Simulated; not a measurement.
Computed with DFT PBE, scalar-relativistic, plane waves, PAW. Several structures of La2SbAs3 were relaxed, and the powder pattern of one of them was computed from 10° to 70° in 2θ (λ = 1.5406 Å; lines under 1 % are left out).

Cu Kα1 powder pattern (kinematic, no thermal factors).
```tsv
2θ (°)	relative intensity
18.32	2
22.38	11
27.62	3
31.85	72
35.84	100
36.99	1
42.66	4
45.67	26
49.70	1
51.43	2
52.55	2
54.21	2
57.04	6
59.37	45
66.57	8
66.83	14
```

Question: Which structure gives it?
A.

```
La Sb As
1.0
     3.96985    0.00000    0.00000
     0.00000    3.96985    0.00000
     0.00000    0.00000    9.67948
La Sb As
2 1 3
Direct
  0.50000 0.50000 0.31947
  0.50000 0.50000 0.68053
  0.50000 0.50000 0.00000
  0.00000 0.00000 0.82274
  0.00000 0.00000 0.17726
  0.00000 0.00000 0.50000
```

B.

```
La Sb As
1.0
     4.70899    0.00000    0.00000
    -2.35450    4.07811    0.00000
     0.00000    0.00000    8.20656
La Sb As
2 1 3
Cartesian
  0.0000 2.7187 6.2728
  0.0000 2.7187 1.9337
  2.3545 1.3594 4.1033
  2.3545 1.3594 0.0000
  0.0000 0.0000 4.1033
  0.0000 0.0000 0.0000
```

C.

```
La Sb As
1.0
     4.74212    0.00000    0.00000
    -2.37106    4.10680    0.00000
     0.00000    0.00000    8.50764
La Sb As
2 1 3
Direct
  0.33333 0.66667 0.21861
  0.66667 0.33333 0.78139
  0.00000 0.00000 0.00000
  0.00000 0.00000 0.50000
  0.66667 0.33333 0.42204
  0.33333 0.66667 0.57796
```

Answer: A. Its strongest line, at 2θ = 35.84°, has d = λ/(2 sin θ) = 2.504 Å and is the (1 0 3) reflection of the conventional P4/mmm cell with a = 3.970 Å, c = 9.679 Å. The others have their strongest lines at 30.9° (B); 30.2° (C).

The cells needn't be stable.
